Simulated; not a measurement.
An input:

```yaml
crystal:
  lattice:
    - [0.0, 2.2858500929, 2.2858500929]
    - [2.2858500929, 0.0, 2.2858500929]
    - [2.2858500929, 2.2858500929, 0.0]
  atoms:
    - { symbol: Mg, position: [0.0, 0.0, 0.0] }
hamiltonian:
  xc: rpbe
  pseudopotentials:
    kind: paw
    paw:
      Mg: "pseudopotentials/Mg.paw"
basis:
  ecutwfc: 420
  fft_grid_basis: typed
kpoints:
  mp_grid: { grid: [13, 13, 13], shift: [0, 0, 0] }
magnetization:
  spin_polarized: false
scf:
  occupations: { method: fermi_dirac, width: 0.1 }
  lower_state_search: "off"
output:
  stress: true
```

and its output:

```
Engine: dft, aarch64-unknown-linux-gnu
Pseudopotentials: kind: paw
Pseudopotential: Mg, paw, valence charge 10, recommended cutoff 420 eV (normal) 
Functional definition: RPBE
  parameter kappa = 0.804
  parameter beta = 0.06672455060314922
  exchange = rpbe_x(kappa = kappa, mu = beta*pi^2/3)
  correlation = pbe_c(beta = beta)
Crystal: 1 atoms, lattice volume = 23.888 Å³
Basis set: ecut = 420 eV, 459 PW (Γ)
Bands: 9, of which v1, the nominal top of the filled ones, is band 5 counted from 1 (4 counted from 0)
Symmetry: 48 space group operations
Space group: Fm-3m (ITA 225), of the structure as read, at distance tolerance 2.9e-5 Å
k-points: 84 of 2197
Non-local potential: Mg, projectors of the file, l = 0: 3, l = 1: 2, l = 2: 1
PAW form: soft (Blöchl's): semilocal exchange-correlation on the pseudo side does not see the compensation charge
PAW frozen core: Mg, regenerated for the run's functional, and the local potential with it (the file was generated under x = pbe(κ = 0.804, μ = 0.2195149727645171), c = pbe(β = 0.06672455060314922))
PAW one-centre angular grid: Mg, 110 points (default); XC on 64 Gauss nodes
Initial density: superposition of atomic densities (neutral atoms: chi_scale 0, normalization atom), corrected by the library's trained network
Initial wavefunctions: pseudopotential atomic-orbital guess
Functional: x = rpbe, c = pbe(β = 0.06672455060314922)
SCF iter   1: F=—  HF=-1926.616648 eV  |F-HF|=—  |Δ(HF+E_count)|=         —  Δρ=2.43e-3  dr2=5.38e-4  ethr=1.77e-3  ⟨swp⟩=5.3  Hψ=5268  notcnv=0
SCF iter   2: F=—  HF=-1926.616422 eV  |F-HF|=—  |Δ(HF+E_count)|=   2.26e-4  Δρ=7.10e-4  dr2=8.52e-5  ethr=5.38e-6  ⟨swp⟩=2.0  Hψ=1835  notcnv=0
SCF iter   3: F=—  HF=-1926.616445 eV  |F-HF|=—  |Δ(HF+E_count)|=   2.27e-5  Δρ=1.71e-4  dr2=6.40e-6  ethr=8.52e-7  ⟨swp⟩=2.0  Hψ=1179  notcnv=0
iter 4 did not close the SCF: its close was put off for the readings that it lacked (scf_convergence_deferred on its scf_iter line)
SCF iter   4: F=-1926.616449 eV  HF=-1926.616449 eV  |F-HF|=8.07e-10  |Δ(HF+E_count)|=   3.90e-6  Δρ=9.69e-6  dr2=6.26e-9  ethr=6.40e-8  ⟨swp⟩=2.1  Hψ=1178  notcnv=0
iter 5 did not close the SCF: its close was put off for the readings that it lacked (scf_convergence_deferred on its scf_iter line)
SCF iter   5: F=-1926.616449 eV  HF=-1926.616449 eV  |F-HF|=4.09e-12  |Δ(HF+E_count)|=   6.73e-9  Δρ=9.72e-7  dr2=1.02e-10  ethr=6.26e-11  ⟨swp⟩=2.0  Hψ=1191  notcnv=0
SCF iter   6: F=-1926.616449 eV  HF=-1926.616449 eV  |F-HF|=1.59e-12  |Δ(HF+E_count)|=  3.82e-11  Δρ=1.11e-7  dr2=1.30e-12  ethr=1.02e-12  ⟨swp⟩=1.0  Hψ=2250  notcnv=0
SCF 1 converged in 6 iterations: F = -1926.616449 eV  dr2 = 1.30e-12
SCF converged after 6 iterations
Free energy (F): -1926.616449 eV
Harris-Foulkes:  -1926.616449 eV  (|F-HF|=1.59e-12)
Internal energy: -1926.601516 eV  (E = F + TS)
E sigma→0 (E₀):  -1926.608982 eV
Entropy (-TS):   -0.014933 eV (-14.933 meV/atom)
Fermi energy:    5.429793 eV
--- Per-component energies (eV) ---
  E_band       = -360.109290
  E_kinetic    = 74.420366
  E_local      = -1636.040321  (includes V_loc(G=0)·N_el)
  E_nonlocal   = 95.633367
  E_hartree    = 584.912394
  E_xc         = -28.315578
  E_vxc        = -36.371271  (∫ρ·V_xc dr)
  E_paw        = -295.131100  (= ΣΔE_a)
  E_vpaw       = -27.576182  (= ΣTr[D̂ρ^β])
  E_aug_tail   = -0.000005  (compensation charges beyond the density's cutoff)
  E_ewald      = -722.055097
  E_core_change = -0.025542  (= ΣΔE_core)
  E_smearing   = -0.014933  (= −TS)
  E_closure    = -0.000000  (closes the sum)
  Σ components = -1926.616449   (vs F -1926.616449, Δ=0.00e0)
--- Stress (GPa, compression-positive) ---
        0.038089       0.000000      -0.000000
       -0.000000       0.038089      -0.000000
       -0.000000       0.000000       0.038089
  P = ⅓ Tr σ = 0.0381 GPa (0.381 kbar)
```

Launched by

```sh
dft run input.yaml --threads 2 --pin off --max-ram 5120MiB --backend cpu --events-out ev --progress --plain --runs-dir out
```

On 2 threads of Arm Neoverse V1 (shared host) this took about 1.2 s of wall time and 1.7 s of CPU time.
